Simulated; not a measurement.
An input:

```yaml
crystal:
  lattice:
    - [2.2069799444, 0.0, 0.0]
    - [0.0, 2.2069799444, 0.0]
    - [0.0, 0.0, 2.2069799444]
  atoms:
    - { symbol: Fe, position: [0.0, 0.0, 0.0] }
hamiltonian:
  xc: pbe
  pseudopotentials:
    kind: paw
    paw:
      Fe: "pseudopotentials/Fe.paw"
basis:
  ecutwfc: 420
  fft_grid_basis: typed
kpoints:
  mp_grid: { grid: [15, 15, 15], shift: [0, 0, 0] }
magnetization:
  spin_polarized: false
scf:
  occupations: { method: fermi_dirac, width: 0.1 }
  lower_state_search: "off"
output:
  stress: true
```

Output

```
Engine: dft, x86_64-unknown-linux-gnu
Pseudopotentials: kind: paw
Pseudopotential: Fe, paw, valence charge 16, recommended cutoff 420 eV (normal) 
Functional definition: PBE
  parameter kappa = 0.804
  parameter beta = 0.06672455060314922
  exchange = pbe_x(kappa = kappa, mu = beta*pi^2/3)
  correlation = pbe_c(beta = beta)
Crystal: 1 atoms, lattice volume = 10.750 Å³
Basis set: ecut = 420 eV, 203 PW (Γ)
Bands: 12, of which v1, the nominal top of the filled ones, is band 8 counted from 1 (7 counted from 0)
Symmetry: 48 space group operations
Space group: Pm-3m (ITA 221), of the structure as read, at distance tolerance 2.2e-5 Å
k-points: 120 of 3375
Non-local potential: Fe, projectors of the file, l = 0: 3, l = 1: 2, l = 2: 3, l = 3: 1
PAW form: soft (Blöchl's): semilocal exchange-correlation on the pseudo side does not see the compensation charge
PAW one-centre angular grid: Fe, 590 points (default); XC on 64 Gauss nodes
Initial density: superposition of atomic densities (neutral atoms: chi_scale 0, normalization atom), corrected by the library's trained network
Initial wavefunctions: pseudopotential atomic-orbital guess
Functional: x = pbe(κ = 0.804, μ = 0.2195149727645171), c = pbe(β = 0.06672455060314922)
SCF iter   1: F=—  HF=-4479.354302 eV  |F-HF|=—  |Δ(HF+E_count)|=         —  Δρ=9.56e-3  dr2=7.03e-3  ethr=1.77e-3  ⟨swp⟩=4.7  Hψ=7284  notcnv=0
SCF iter   2: F=—  HF=-4479.352729 eV  |F-HF|=—  |Δ(HF+E_count)|=   1.57e-3  Δρ=4.75e-3  dr2=2.02e-3  ethr=4.40e-5  ⟨swp⟩=1.0  Hψ=2400  notcnv=0
SCF iter   3: F=—  HF=-4479.352236 eV  |F-HF|=—  |Δ(HF+E_count)|=   4.93e-4  Δρ=4.85e-4  dr2=2.30e-5  ethr=1.26e-5  ⟨swp⟩=1.8  Hψ=1713  notcnv=0
SCF iter   4: F=—  HF=-4479.352234 eV  |F-HF|=—  |Δ(HF+E_count)|=   2.08e-6  Δρ=8.54e-5  dr2=3.44e-7  ethr=1.44e-7  ⟨swp⟩=2.1  Hψ=1886  notcnv=0
iter 5 did not close the SCF: its close was put off for the readings that it lacked (scf_convergence_deferred on its scf_iter line)
SCF iter   5: F=-4479.352234 eV  HF=-4479.352234 eV  |F-HF|=9.94e-10  |Δ(HF+E_count)|=   1.55e-7  Δρ=6.58e-6  dr2=2.21e-9  ethr=2.15e-9  ⟨swp⟩=2.3  Hψ=2037  notcnv=0
SCF iter   6: F=-4479.352234 eV  HF=-4479.352234 eV  |F-HF|=4.55e-12  |Δ(HF+E_count)|=  4.91e-11  Δρ=6.75e-7  dr2=1.63e-11  ethr=1.38e-11  ⟨swp⟩=1.9  Hψ=4478  notcnv=0
SCF 1 converged in 6 iterations: F = -4479.352234 eV  dr2 = 1.63e-11
SCF converged after 6 iterations
Free energy (F): -4479.352234 eV
Harris-Foulkes:  -4479.352234 eV  (|F-HF|=4.55e-12)
Internal energy: -4479.285021 eV  (E = F + TS)
E sigma→0 (E₀):  -4479.318628 eV
Entropy (-TS):   -0.067212 eV (-67.212 meV/atom)
Fermi energy:    20.094819 eV
--- Per-component energies (eV) ---
  E_band       = -193.011084
  E_kinetic    = 358.135434
  E_local      = -2084.084284  (includes V_loc(G=0)·N_el)
  E_nonlocal   = 217.286090
  E_hartree    = 884.786655
  E_xc         = -119.100788
  E_vxc        = -153.473982  (∫ρ·V_xc dr)
  E_paw        = -1366.745772  (= ΣΔE_a)
  E_vpaw       = -300.448436  (= ΣTr[D̂ρ^β])
  E_aug_tail   = 0.000619  (compensation charges beyond the density's cutoff)
  E_ewald      = -2369.562974
  E_smearing   = -0.067212  (= −TS)
  E_closure    = 0.000000  (closes the sum)
  Σ components = -4479.352234   (vs F -4479.352234, Δ=0.00e0)
--- Stress (GPa, compression-positive) ---
       20.614565       0.000000       0.000000
        0.000000      20.614565       0.000000
        0.000000       0.000000      20.614565
  P = ⅓ Tr σ = 20.6146 GPa (206.146 kbar)
```

Timing: the PBE equation of state behind this took 1.4 s on one thread (processor not recorded). The program was a development build.
